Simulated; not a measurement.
# SrHfO3: the band gap up the ladder of functionals

One table from this session's results is given with a row withheld; the runs are named, their logs left out.

Code: an electronic-structure code. PAW datasets, plane waves. No spin polarisation and no zero-point or thermal motion.

### The structure to begin with

The cell was relaxed beforehand with r2SCAN.

The symmetry is Pm-3m (No. 221, cubic); a = 4.118 Å in the conventional setting, 13.97 Å³ an atom. Around Sr lie 12 O at 2.91 Å; around Hf lie 6 O at 2.06 Å; around O lie 2 Hf at 2.06 Å and 4 Sr at 2.91 Å.

Coordinates:

```cif
data_structure
_symmetry_space_group_name_H-M 'Pm-3m'
_symmetry_Int_Tables_number 221
_cell_length_a 4.1181
_cell_length_b 4.1181
_cell_length_c 4.1181
_cell_angle_alpha 90.000
_cell_angle_beta 90.000
_cell_angle_gamma 90.000
_cell_volume 69.84
loop_
_atom_site_label
_atom_site_type_symbol
_atom_site_symmetry_multiplicity
_atom_site_Wyckoff_symbol
_atom_site_fract_x
_atom_site_fract_y
_atom_site_fract_z
_atom_site_occupancy
Sr1 Sr 1 b 0.50000 0.50000 0.50000 1
Hf1 Hf 1 a 0.00000 0.00000 0.00000 1
O1 O 3 d 0.50000 0.00000 0.00000 1
```

Set-up of the first run:

Contents of input.yaml:

```yaml
crystal:
  lattice:
    - [4.1180616349, 0.0, 0.0]
    - [0.0, 4.1180616349, 0.0]
    - [0.0, 0.0, 4.1180616349]
  atoms:
    - { symbol: Sr, position: [0.5, 0.5, 0.5] }
    - { symbol: Hf, position: [0.0, 0.0, 0.0] }
    - { symbol: O, position: [0.5, 0.0, 0.0] }
    - { symbol: O, position: [0.0, 0.5, 0.0] }
    - { symbol: O, position: [0.0, 0.0, 0.5] }
kpoints:
  mp_grid: { grid: [6, 6, 6] }
  band_path:
    path:
      - [[0.0, 0.0, 0.0], [5.7832428053e-51, 0.5, 8.330879800086e-69], [0.5, 0.5, 4.628071027393e-35], [0.0, 0.0, 0.0], [0.5, 0.5, 0.5], [5.7832428053e-51, 0.5, 8.330879800086e-69]]
      - [[0.5, 0.5, 0.5], [0.5, 0.5, 4.628071027393e-35]]
    npoints: 10
hamiltonian:
  xc: pbe
scf:
  occupations: { method: fermi_dirac, width: 0.02 }
  n_extra_bands: 5
output:
  forces: true
  stress: true
  eigenvalues: true
  write_density: true
  write_potential: true
  elf: true
  volumetric_format: npy
```

Run with:

```bash
$ dft run input.yaml --threads 2 --pin off --max-ram 29491MiB --backend cpu --events-out ev --progress --plain --runs-dir out
```

Steps of the session up to this table: Band structure with PBE; r2SCAN; HSE06; Single point with PBE+SOC; Single point with PBE0; LDA; Quasiparticle levels, G0W0@PBE; DDH-PBE0; Hartree-Fock.

One of the session's tables, all rows but one given; the rest of the session is left out.

| level | gap (eV) |
| --- | --- |
| PBE | 3.82 |
| r2SCAN | ? |
| HSE06 | 5.36 |
| PBE+SOC | 3.73 |
| PBE0 | 6.11 |
| LDA | 3.64 |
| G0W0@PBE (208 empty bands) | 5.30 |
| DDH-PBE0 | 5.90 |
| Hartree-Fock | 13.94 |

Q: Estimate the row for r2SCAN from the others.

**Answer.** gap (eV): 4.37. In the column «gap (eV)» it lies between PBE (3.82) and G0W0@PBE (208 empty bands) (5.30).

Meshes: PBE 6×6×6, r2SCAN 6×6×6, HSE06 4×4×4, PBE+SOC 6×6×6, PBE0 4×4×4, LDA 6×6×6, DDH-PBE0 4×4×4, Hartree-Fock 4×4×4

Against G0W0@PBE, PBE is short by 1.48 eV, at 72 % of it, and r2SCAN 82 %. PBE0 lies 0.76 eV above HSE06, which differs from it by screening the long-range exchange. Hartree-Fock lies above G0W0@PBE by 8.6 eV. G0W0 values are finite-basis, finite-mesh values.

Caveats from the session: Warnings in the runs' records: stress exchange threshold loose, stress scf threshold loose.

Wall-clock times with 5 atoms in the input, where recorded: LDA single point, 2.4 s; PBE band structure, 3.3 s; r2SCAN single point, 4.5 s. They ran on 2 threads (processor not recorded). Each time covers all that its run computed. The program was a development build.
